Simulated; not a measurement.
## MnF₂, settings compared

Launch command:

```bash
dft run input.yaml --threads 1 --pin off --max-ram 2560MiB --backend cpu --events-out ev --progress --plain --runs-dir out
```

Input:

```yaml
crystal:
  lattice:
    - [4.99982817, 0.0, 0.0]
    - [0.0, 4.99982817, 0.0]
    - [0.0, 0.0, 3.28664543]
  atoms:
    - { symbol: Mn, position: [0.0, 0.0, 0.0], spin: -4.3 }
    - { symbol: Mn, position: [0.5, 0.5, 0.5], spin: 4.3 }
    - { symbol: F, position: [0.304, 0.304, 0.0] }
    - { symbol: F, position: [0.696, 0.696, 0.0] }
    - { symbol: F, position: [0.804, 0.196, 0.5] }
    - { symbol: F, position: [0.196, 0.804, 0.5] }
kpoints:
  mp_grid: { grid: [4, 4, 6], shift: [0, 0, 0] }
magnetization:
  spin_polarized: true
scf:
  occupations: { method: fermi_dirac }
hamiltonian:
  pseudopotentials: { kind: paw }
  xc: r2scan
  hubbard:
    projectors: all-electron-ortho-atomic
    sites: [{ species: Mn, l: d, u_eff: 6.51 }]
basis:
  ecutwfc: 500
output:
  forces: true
  stress: true
  eigenvalues: true
```

Origin of the cell: a known structure type with other elements, at an estimated volume, so it need not be a known compound.

The smearing width isn't typed, so it takes its default of 0.1 eV.

Output of this run (shortened):

```
Mn: projections on atomic orbitals take those of the free atom [Ne] 3s2 3p6 3d5 4s2, of charge +0.00 (hamiltonian.pseudopotentials.projection_atoms); the dataset's partial waves leave at most […]
F: projections on atomic orbitals take those of the free atom [He] 2s2 2p5, of charge +0.00 (hamiltonian.pseudopotentials.projection_atoms); the dataset's partial waves leave at most 1.6e-8 o […]
Pseudopotentials: kind: paw
Pseudopotential: Mn, paw, valence charge 15, recommended cutoff 500 eV (meta_gga), Mn.paw
Pseudopotential: F, paw, valence charge 7, recommended cutoff 500 eV (meta_gga), F.paw
Functional definition: r2SCAN
  exchange = r2scan_x(k0 = k0, k1 = k1, a1 = a1)
  correlation = r2scan_c
Crystal: 6 atoms, lattice volume = 82.160 Å³
Basis set: ecut = 500 eV, 2063 PW (Γ), exchange–correlation on 160×160×96 points (64 copies of the dense FFT grid, shifted against one another)
Bands: 40, of which v1, the nominal top of the filled ones, is band 29 counted from 1 (28 counted from 0)
[… 12 lines left out …]
Starting moments: Σ|m| = 8.6 μB on 2 of 6 sites
Starting magnetic order: altermagnet, d-wave, planar spin-momentum locking; spin-degenerate planes through Γ normal to [0 1 0], [1 0 0] of the run's lattice
Functional: x = r2scan, c = r2scan; τ floored in thin density (d = 2e-4 eV/Å³)
SCF iter   1: F=—  HF=-11060.978844 eV  Δρ=1.55e-1  dr2=6.93e1  dr2_τ=2.26e-1  dr2_m=3.21e-1  M=-0.000 μB ∫|m|=8.582 μB  defer=11
SCF iter   2: F=—  HF=-11051.329761 eV  Δρ=6.67e-2  dr2=4.08e0  dr2_τ=1.97e-1  dr2_m=2.50e0  M=-0.000 μB ∫|m|=9.722 μB  defer=102  κ⁻¹=1.0e0(r=1)
SCF iter   3: F=—  HF=-11049.712467 eV  Δρ=2.03e-2  dr2=1.45e0  dr2_τ=1.68e-2  dr2_m=3.30e-2  M=0.000 μB ∫|m|=9.793 μB  defer=136  κ⁻¹=5.6e-3(r=2)
SCF iter   4: F=—  HF=-11050.611000 eV  Δρ=1.04e-2  dr2=1.39e-1  dr2_τ=2.01e-3  dr2_m=1.66e-2  M=0.000 μB ∫|m|=9.825 μB  defer=198
SCF iter   5: F=—  HF=-11051.073641 eV  Δρ=7.01e-3  dr2=7.92e-2  dr2_τ=1.42e-3  dr2_m=6.84e-3  M=0.000 μB ∫|m|=9.833 μB  defer=192  κ⁻¹=1.0e0(r=1)
[… 4 lines left out …]
SCF iter  10: F=—  HF=-11051.520127 eV  Δρ=1.50e-4  dr2=2.86e-5  dr2_τ=1.43e-6  dr2_m=1.05e-5  M=0.000 μB ∫|m|=9.857 μB  defer=182  κ⁻¹=5.8e-5(r=6)
SCF iter  11: F=—  HF=-11051.520154 eV  Δρ=6.83e-5  dr2=5.39e-6  dr2_τ=3.08e-7  dr2_m=1.31e-6  M=0.000 μB ∫|m|=9.857 μB  defer=182  κ⁻¹=4.6e-6(r=7)
SCF iter  12: F=—  HF=-11051.520157 eV  Δρ=1.83e-5  dr2=5.83e-7  dr2_τ=1.44e-8  dr2_m=1.40e-7  M=0.000 μB ∫|m|=9.857 μB  defer=180  κ⁻¹=9.2e-7(r=8)
SCF iter  13: F=—  HF=-11051.520158 eV  Δρ=1.56e-5  dr2=1.84e-7  dr2_τ=9.07e-9  dr2_m=1.25e-7  M=0.000 μB ∫|m|=9.857 μB  defer=180  κ⁻¹=5.3e-7(r=8)
SCF iter  14: F=-11051.520158 eV  HF=-11051.520158 eV  Δρ=2.87e-6  dr2=1.57e-8  dr2_τ=6.13e-10  dr2_m=1.97e-9  M=0.000 μB ∫|m|=9.857 μB
SCF 1 converged in 14 iterations: F = -11051.520158 eV  dr2 = 1.57e-8
this state was not tested for a lower state beside it, because the mixer in use, unlike msr1, does not test its closes by its own steps (another_mixer; see scf.mixing.algorithm and scf.lower_state_search)
SCF converged after 14 iterations
Magnetization: 0.0000 μB (29.0000 up, 29.0000 down)
Absolute magnetization: 9.8587 μB (∫|ρ↑−ρ↓|, with the PAW one-centre terms)
Spin contamination: 5.0006 ħ² per cell (⟨S²⟩ above its minimum at these occupations)
Per-site moments (μB) at R_I (Å): [(-4.343823, 0.886681), (4.343823, 0.886681), (0.016333, 0.886681), (0.016333, 0.886681), (-0.016333, 0.886681), (-0.016333, 0.886681)]
Free energy (F): -11051.520158 eV
Harris-Foulkes:  -11051.520158 eV  (|F-HF|=1.62e-9)
Internal energy: -11051.520158 eV  (E = F + TS)
E sigma→0 (E₀):  -11051.520158 eV
Fermi energy:    6.052228 eV
--- Per-component energies (eV) ---
  E_band       = -946.278622
  E_kinetic    = 1425.812365
  E_local      = -7379.975749  (includes V_loc(G=0)·N_el)
  E_nonlocal   = 810.316501
  E_hartree    = 2944.454425
  E_xc         = -527.970571
  E_vxc        = -775.400715  (∫ρ·V_xc dr)
  E_hubbard    = 0.956631  (on-site DFT+U / exact-exchange correction)
  E_vhub       = -31.476255  (the Hubbard potential's part of the band-sum identity)
  E_paw        = -3454.646821  (= ΣΔE_a)
  E_vpaw       = -940.423675  (= ΣTr[D̂ρ^β])
  E_aug_tail   = 0.004322  (compensation charges beyond the density's cutoff)
  E_vtau       = 55.950511  (kinetic-family band-sum trace: ∫τ·v_τ [+ j·A + Jᵃ·Aᵃ] dr)
  E_ewald      = -4869.779610
[… 7 lines left out …]
  atom   3  F      0.002430     0.002430     0.000000
  atom   4  F     -0.002430    -0.002430     0.000000
  atom   5  F      0.002430    -0.002430     0.000000
  atom   6  F     -0.002430     0.002430     0.000000
  max |Σ_I F_I| component: 8.67e-19 eV/Å
--- Stress (GPa, compression-positive) ---
       -1.650844       0.000000       0.000000
        0.000000      -1.650844       0.000000
        0.000000       0.000000       0.584555
  P = ⅓ Tr σ = -0.9057 GPa (-9.057 kbar)
Occupation matrices written to <dir>
```

The same input was run again with these changes:

1. `accuracy` default → medium
2. `scf.algorithm` default → density_mixing; `hamiltonian.xc` r2scan → revpbe
3. `basis.ecutwfc` 500 → "25.7 Ry"; `magnetization` { spin_polarized: true } → { spin_polarized: true } (starts: ferro); typed moments: Mn1 4.3, Mn2 4.3, F3 2, F4 1, F5 2, F6 2
4. `crystal.symmetry` default → { detect: false }; `basis.ecutwfc` 500 → "25.7 Ry"

```json
{"run": "base", "end": "converged", "SCF iterations": "14", "P (GPa)": "-0.91", "max force component (eV/Å)": "0.002", "moment (μB)": "0.00", "ΔE(σ→0) (meV/atom)": "0"}
{"run": "1", "end": "converged", "SCF iterations": "14", "P (GPa)": "-0.91", "max force component (eV/Å)": "0.002", "moment (μB)": "0.00", "ΔE(σ→0) (meV/atom)": "0.00"}
{"run": "2", "end": "converged", "SCF iterations": "12", "P (GPa)": "5.82", "max force component (eV/Å)": "0.037", "moment (μB)": "0.00", "ΔE(σ→0) (meV/atom)": "–"}
{"run": "3", "end": "converged", "SCF iterations": "16", "P (GPa)": "-0.70", "max force component (eV/Å)": "0.005", "moment (μB)": "10.00", "ΔE(σ→0) (meV/atom)": "67.89"}
{"run": "4", "end": "converged", "SCF iterations": "14", "P (GPa)": "-0.85", "max force component (eV/Å)": "0.001", "moment (μB)": "0.00", "ΔE(σ→0) (meV/atom)": "67.06"}
```

Energies are compared only where functional, datasets, charge and starting cell are the same.

Not properties of the system: run 3 (too coarse or loose: `basis.ecutwfc` = "25.7 Ry"), run 4 (too coarse or loose: `basis.ecutwfc` = "25.7 Ry").

Caveats of the base run: one start, so the magnetic state may not be the lowest.

Run 2: forces of this functional can be a tenth off on datasets made under PBE.
Run 3: the cutoff lies below the datasets' advice; typed moments were cut to what the open shells hold.
Run 4: the cutoff lies below the datasets' advice.

The base run ran for 28 s on 1 thread of Intel(R) Xeon(R) Platinum 8488C (Sapphire Rapids), on a shared host, peak memory 0.76 GiB, from the program's own first density.
